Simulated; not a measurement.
**Polymorphs of LiPr₃N₂**

Method: DFT PBE, scalar-relativistic, plane waves, PAW, and for the lanthanide a 4f-in-core norm-conserving potential. All cells share a 660 eV cutoff and Γ-centred k meshes spaced at most about 0.3 Å⁻¹ (about 0.25 or finer for metals, 2π included). No spin polarisation.

The zero of energy is the elements' standard structures at the same level (N₂ as a molecule); no fitted shifts are applied.

All energies are static (0 K, no zero-point motion). Larger cells and other orderings weren't all tried, so the list isn't exhaustive. The k mesh leaves some 4 meV/atom of noise in the energy of each metallic cell.

Invented guesses were relaxed alike, and ends that match in structure were merged. ΔE counts from the first row. Coordination counts N atoms around Li and Pr (those within 1.25 times the shortest such distance or 1.15 times the sum of covalent radii, 1.27 where that leaves under three; a plus sign parts nearer from farther groups; the shortest distance is added where it exceeds 1.18 times the sum of covalent radii; a slash parts the counts of unlike sites). The ends were matched against large subsets of the Crystallography Open Database and the Materials Project, so a missing match doesn't prove that a structure is unreported.

```csv
#,reached from,type and space group,atoms,Å³/atom,coordination,ΔE (meV/atom),gap on mesh (eV),in databases
1,CaSm2S3 type (P-3m1),P-3m1 (No. 164),6,23.5,"Li 6+6 from 4.9 Å, Pr 3/6",0,0.00,no match
2,random cell,I4/mmm (No. 139),6,24.3,"Li 2+8 from 3.6 Å, Pr 2/4",113,0.00,no match
3,"Bi3Pt2Pb type (Pm), changed on relaxing",Amm2 (No. 38),6,20.6,"Li 3, Pr 3",144,0.00,no match
4,MnHg2Te3 type (P3m1),P3m1 (No. 156),6,26.8,"Li 3+3 from 4.7 Å, Pr 1/3/4",144,0.00,no match
```

The lowest: Space group P-3m1 (No. 164), trigonal, a = 3.665 Å, c = 12.097 Å. Li has 6 Li at 3.66 Å and 6 Pr at 3.82 Å; around Pr on a site of symmetry 3m lie 3 N at 2.47 Å, 9 Pr at 3.57–3.66 Å and 3 Li at 3.82 Å; around Pr on a site of symmetry -3m lie 6 N at 2.66 Å and 12 Pr at 3.57–3.66 Å; N is surrounded by 3 Pr at 2.47 Å and 3 Pr at 2.66 Å. Its energy over the elements is −0.79 eV/atom. Whether it is stable depends on the other phases of the system, which aren't compared here. An observed structure of this formula, if there is one, may be missing.

```
CELL_PARAMETERS angstrom
3.66474 0.00000 0.00000
-1.83237 3.17376 0.00000
0.00000 0.00000 12.09746
ATOMIC_POSITIONS crystal
Li 0.00000 0.00000 0.00000
Pr 0.33333 0.66667 0.26243
Pr 0.66667 0.33333 0.73757
Pr 0.00000 0.00000 0.50000
N 0.33333 0.66667 0.63296
N 0.66667 0.33333 0.36704
```

The second: Space group I4/mmm (No. 139), tetragonal, a = 4.919 Å, c = 12.032 Å. Li is surrounded by 4 Pr at 3.48 Å, 2 N at 3.63 Å and 8 Pr at 3.89 Å; around Pr on a site of symmetry -4m2 lie 4 N at 2.54 Å, 4 Pr at 3.48 Å, 4 Li at 3.89 Å and 4 Pr at 3.89 Å; around Pr on a site of symmetry 4/mmm lie 2 N at 2.39 Å, 4 Li at 3.48 Å and 8 Pr at 3.89 Å; N is surrounded by 1 Pr at 2.39 Å, 4 Pr at 2.54 Å and 1 Li at 3.63 Å. Counting N atoms around Li and Pr, the first has Li 6+6 from 4.9 Å, Pr 3/6 and the second has Li 2+8 from 3.6 Å, Pr 2/4. Cells relaxed within their symmetry can be saddle points. Some candidate types were left out of the draw beforehand, so a known form may be missing.

The lanthanide is trivalent by construction, without f bands, f moments or other valences. The reference runs of the other elements, and any phases without the lanthanide, used 420 eV, which shifts energies against them by under 10 meV/atom. The lanthanide's reference is the lowest of its hcp, dhcp and fcc cells.
